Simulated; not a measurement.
## Co, fcc: geometry optimisation

The calculation used DFT, r2SCAN, plane waves (500 eV) with PAW, scalar-relativistic. (PAW data from PBE, frozen cores regenerated.)

k-point mesh 15×15×15, Fermi-Dirac smearing 0.05 eV, starting moments 1.70 μB. Cell and atoms relax.

Starting structure:

```yaml
crystal:
  lattice:
    - [0.0, 1.7691019796, 1.7691019796]
    - [1.7691019796, 0.0, 1.7691019796]
    - [1.7691019796, 1.7691019796, 0.0]
  atoms:
    - { symbol: Co, position: [0.0, 0.0, 0.0], spin: 1.7 }
hamiltonian:
  xc: r2scan
  pseudopotentials:
    kind: paw
    paw:
      Co: "pseudopotentials/Co.paw"
basis:
  ecutwfc: 500
  fft_grid_basis: typed
kpoints:
  mp_grid: { grid: [15, 15, 15], shift: [0, 0, 0] }
magnetization:
  spin_polarized: true
scf:
  occupations: { method: fermi_dirac, width: 0.05 }
relax:
  max_steps: 60
  f_tol: 0.01
  cell: {}
```

Problem. What cell does the relaxation end in?

Solution. Fm-3m (spin ignored) with a = 3.515 Å; 10.85 Å³ per atom against 11.07 at the start (-2.0 %).

Problem. How much energy does the relaxation gain?

Solution. 2.8 meV per atom.

Problem. Which magnetic state does it end in?

Solution. ferromagnetic, net 1.86 μB per atom; moments 1.96 μB.

The r2SCAN relaxation behind this took 47 s of wall time on one thread of Intel Xeon Platinum 8259CL (Skylake/Cascade Lake). The command was `dft run input.yaml --threads 1 --pin off --max-ram 3584MiB --backend cpu --events-out ev --progress --plain --runs-dir out`. The host was shared with other jobs. The program was a development build.
